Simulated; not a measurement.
How far is this TmH₃ from the hull?

Level of theory: DFT PBE, scalar-relativistic, plane waves, PAW, and for the lanthanide a 4f-in-core norm-conserving potential. All cells share a 690 eV cutoff and Γ-centred k meshes spaced at most about 0.3 Å⁻¹ (about 0.25 or finer for metals, 2π included). No spin polarisation.

Formation energies are uncorrected and refer to the elements' standard structures at the same level (H₂ as a molecule).

All energies are static (0 K, no zero-point motion). With hydrogen, zero-point motion can shift formation energies by some tens of meV/atom.

The competitors are the elements and 2 reference phases of this chemical system (from databases or known types: TmH2, TmH3), relaxed at the same level; other known phases may be missing.

The candidate was reached from: DyMg3 type (Fm-3m).

```
CELL_PARAMETERS angstrom
0.00000 2.52220 2.52220
2.52220 0.00000 2.52220
2.52220 2.52220 0.00000
ATOMIC_POSITIONS crystal
Tm 0.00000 0.00000 0.00000
H 0.50000 0.50000 0.50000
H 0.25000 0.25000 0.25000
H 0.75000 0.75000 0.75000
```

Problem. Is it stable, and against what?

Solution. Not the lowest form: another structure of the same formula lies lower. Its formation energy is -0.519 eV/atom. The lowest competing phase at this composition is this:

```
phase      space group             source  share of atoms  ΔE_f (eV/atom)
 TmH3  P-3c1 (No. 165)  Materials Project          1.0000          -0.602
```

The candidate lies 83 meV/atom above this phase. The candidate matches no cell in the subsets of the Crystallography Open Database and the Materials Project at hand. Checks: imaginary modes at Γ (to 239i cm⁻¹). So it is a saddle point, neither stable nor metastable. It has the BiF3 (D0_3) type.

The lanthanide is trivalent by construction, without f bands, f moments or other valences. The reference runs of the other elements, and any phases without the lanthanide, used 420 eV, which shifts energies against them by under 10 meV/atom. The lanthanide's reference is the lowest of its hcp, dhcp and fcc cells.
